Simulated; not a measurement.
## NbN at a changed volume: ⁹³Nb nuclear quadrupole resonance

Cell: a structure deposited in the COD, relaxed with PBE at fixed cell and then changed (volume scaled by 0.94, ions relaxed).

```
Nb N
1.0
     2.90643    0.00000    0.00000
    -1.45322    2.51704    0.00000
     0.00000    0.00000    5.42495
Nb N
2 2
Cartesian
  0.0000 1.6780 1.3562
  1.4532 0.8390 4.0687
  0.0000 0.0000 0.0000
  0.0000 0.0000 2.7125
```

Atom numbers follow the list; atoms alike are taken as one site, whose name carries the number of the first.

Method: Kohn–Sham DFT, PBE, plane waves and PAW, scalar-relativistic, collinear spin, 420 eV cutoff, Γ-centred 18×18×9 k-points, Fermi–Dirac smearing 0.05 eV. Start moments as typed (μB): 2 on each Nb, none on the rest.

⁹³Nb: I = 9/2, Q = -320.0 mb (year-2017 value). Static lattice, zero field.

Q: At which frequencies do the ⁹³Nb NQR lines lie?

A: For I = 9/2 and η = 0 the lines are |C_Q|/24 times 1, 2, 3 and 4; η shifts the lowest up most.

```
site  atoms  V_zz (10²¹ V/m²)  C_Q (MHz)     η  line frequencies (MHz)
  Nb   1, 2              3.50      -27.1  0.00  1.13, 2.26, 3.39, 4.52
```

An axis of threefold or higher order runs through Nb, so V_zz lies along it and η is zero.

With no gap above 0.1 eV, as in a metal, the gradients can converge slowly in k. Without spin–orbit coupling (the program notes it for Nb) the gradients can shift by some per cent, and by up to a factor of two, as the program warns. At this changed cell the PBE pressure is 29 GPa. The start moments die out, and the run ends without spin.

Timing: the run behind this (4 atoms in its input) took 18 s (wall time) on one thread of AMD EPYC 9R14 (Zen 4), with a peak memory of 0.65 GiB. The command was `dft run input.yaml --threads 1 --pin off --max-ram 3072MiB --backend cpu --events-out ev --progress --plain --runs-dir out`. The host was shared, so the time is rough. The program was a development build.
